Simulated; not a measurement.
# How far is this Cd₄SeS₃ from the hull?

Theory: DFT PBE, scalar-relativistic, plane waves, PAW. All cells share a 420 eV cutoff and Γ-centred k meshes spaced at most about 0.3 Å⁻¹ (2π included). No spin polarisation.

Formation energies are uncorrected and refer to the elements' standard structures at the same level.

These are static total energies at zero pressure. The reference forms of S and Se are held partly by dispersion forces, which this level lacks.

The competitors are the elements and 5 reference phases of this chemical system (from databases or known types: Cd2SeS, CdS, CdS2, CdSe, CdSe2), relaxed at the same level; other known phases may be missing.

The candidate was reached from: Se and S ordered on zinc blende sites.

Space group P-43m (No. 215). a = 5.992 Å, b = 5.992 Å, c = 5.992 Å, α = 90.00°, β = 90.00°, γ = 90.00°
```csv
atom,site,symmetry,x,y,z
Cd,4e,.3m,0.2443,0.7557,0.2443
Se,1b,-43m,0.5000,0.5000,0.5000
S,3d,-42.m,0.5000,0.0000,0.0000
```

Problem. Is it stable, and against what?

Solution. Not stable. Its formation energy is -0.647 eV/atom. The lowest competing mixture at this composition is this:

```csv
phase,space group,source,share of atoms,ΔE_f (eV/atom)
CdS,P6_3mc (No. 186),COD,0.7500,-0.660
CdSe,F-43m (No. 216),Materials Project,0.2500,-0.633
```

The mixture lies at -0.653 eV/atom, and the candidate lies 6 meV/atom above it. The candidate matches no cell in the subsets of the Crystallography Open Database and the Materials Project at hand. That margin is within the range where metastable phases are often made. Whether it is a true minimum wasn't tested by phonons.
